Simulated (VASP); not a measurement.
Write the native input for VASP 6.6.1 that does the following.

```yaml
Task: single point
Functional: PBE
Potentials_or_basis: VASP PAW PBE potentials, release 64 (Al, As)
Cutoff: 520 eV
k_mesh: 6 × 6 × 6
Occupations: fermi-dirac, width 0.02 eV
Spin: collinear spin, zero start
Starting_moments: "[0.0, 0.0] μB"
Dipole_correction: no
Further_INCAR_settings: ALGO = Normal; EDIFF = 1e-07; NBANDS = 15
```

The structure of AlAs lies in POSCAR:

```
AlAs
1.0
    3.2533489249      0.0000000000      0.0000000000
    0.0000000000      3.2533489249      0.0000000000
    0.0000000000      0.0000000000      3.2533489249
Al As
1 1
Direct
    0.0000000000      0.0000000000      0.0000000000
    0.5000000000      0.5000000000      0.5000000000
```

The cell was built by a generator and needn't be a form met in nature.

The input as run:

INCAR

```
PREC     = Accurate       # precision mode
ENCUT    = 520            # plane-wave cutoff, eV
EDIFF    = 1E-7           # SCF threshold, eV
ISMEAR   = -1             # smearing method
SIGMA    = 0.02           # smearing width, eV
LREAL    = F              # projectors in reciprocal space
LASPH    = T              # aspherical terms in the spheres
NELM     = 150            # most SCF steps
ALGO     = Normal         # electronic algorithm
ISIF     = 2              # what is computed and relaxed
LWAVE    = F              # write WAVECAR
LCHARG   = T              # write CHGCAR
ISPIN    = 2              # spin polarisation
MAGMOM   = 0 0            # initial moments
LORBIT   = 11             # projections on sites
GGA      = PE             # functional
LELF     = T              # ELF
LVHAR    = T            
NBANDS   = 15             # bands
```

KPOINTS

```
regular mesh
0
Gamma
  6 6 6
```

Potentials or basis: VASP PAW PBE potentials, release 64 (Al, As).

Launch:

```console
$ cat potpaw_PBE.64/Al/POTCAR potpaw_PBE.64/As/POTCAR > POTCAR
$ mpirun -np 1 vasp_std > vasp.out
```

Results of the run:

```yaml
Pressure: 2.0 GPa
Band_gap_on_the_k_mesh: none (metal or under the smearing width)
Net_moment: 0.00 μB per cell
Valence_electrons_inside_the_program's_atomic_spheres: Al 0.71; As 2.73
```

Wall time 39 s on 1 thread of AMD EPYC 7R43 64-Core Processor (Zen 3), on a shared host, peak memory 0.11 GiB.
